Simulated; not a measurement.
All numbers below come from an electronic-structure code, DFT PBE, scalar-relativistic, plane waves, PAW. All cells share a 420 eV cutoff and Γ-centred k meshes spaced at most about 0.3 Å⁻¹ (about 0.25 or finer for metals, 2π included). No spin polarisation.

Temperature and zero-point effects are left out.

Two relaxed structures of Hf₃TiO₃:

A.

Space group P4mm (No. 99). a = 4.273 Å, b = 4.273 Å, c = 5.166 Å, α = 90.00°, β = 90.00°, γ = 90.00°
```
atom  site  symmetry       x       y       z
  Hf    2c      2mm.  0.5000  0.0000  0.4054
  Hf    1b       4mm  0.5000  0.5000  0.9520
  Ti    1a       4mm  0.0000  0.0000  0.9433
   O    1a       4mm  0.0000  0.0000  0.5323
   O    2c      2mm.  0.5000  0.0000  0.8365
```

B.

Space group P3m1 (No. 156). a = 3.106 Å, b = 3.106 Å, c = 10.877 Å, α = 90.00°, β = 90.00°, γ = 120.00°
```json
{"atom": "Hf", "site": "1b", "symmetry": "3m.", "x": "0.3333", "y": "0.6667", "z": "0.6172"}
{"atom": "Hf", "site": "1c", "symmetry": "3m.", "x": "0.6667", "y": "0.3333", "z": "0.3482"}
{"atom": "Hf", "site": "1c", "symmetry": "3m.", "x": "0.6667", "y": "0.3333", "z": "0.8892"}
{"atom": "Ti", "site": "1b", "symmetry": "3m.", "x": "0.3333", "y": "0.6667", "z": "0.1379"}
{"atom": "O", "site": "1a", "symmetry": "3m.", "x": "0.0000", "y": "0.0000", "z": "0.4857"}
{"atom": "O", "site": "1a", "symmetry": "3m.", "x": "0.0000", "y": "0.0000", "z": "0.0190"}
{"atom": "O", "site": "1a", "symmetry": "3m.", "x": "0.0000", "y": "0.0000", "z": "0.7529"}
```

Task: Which would you expect to be lower, and how large is the difference?

Result: A is lower, by 65 meV/atom. A has space group P4mm (No. 99), 13.5 Å³/atom and no gap on its mesh; B has space group P3m1 (No. 156), 13.0 Å³/atom and a gap of 0.03 eV. Counting O atoms around Hf and Ti (those within 1.25 times the shortest such distance or 1.15 times the sum of covalent radii, 1.27 where that leaves under three; a slash parts the counts of unlike sites), A has Hf 3/4, Ti 5 and B has Hf 3/6, Ti 3. The lower one is the more open, so pressure narrows the difference. Both come from invented guesses.

Spin–orbit coupling, which can matter for Hf, is left out. A magnetic state wasn't ruled out in cells without spin, among them P4mm, P3m1. Cells relaxed within their symmetry can be saddle points.
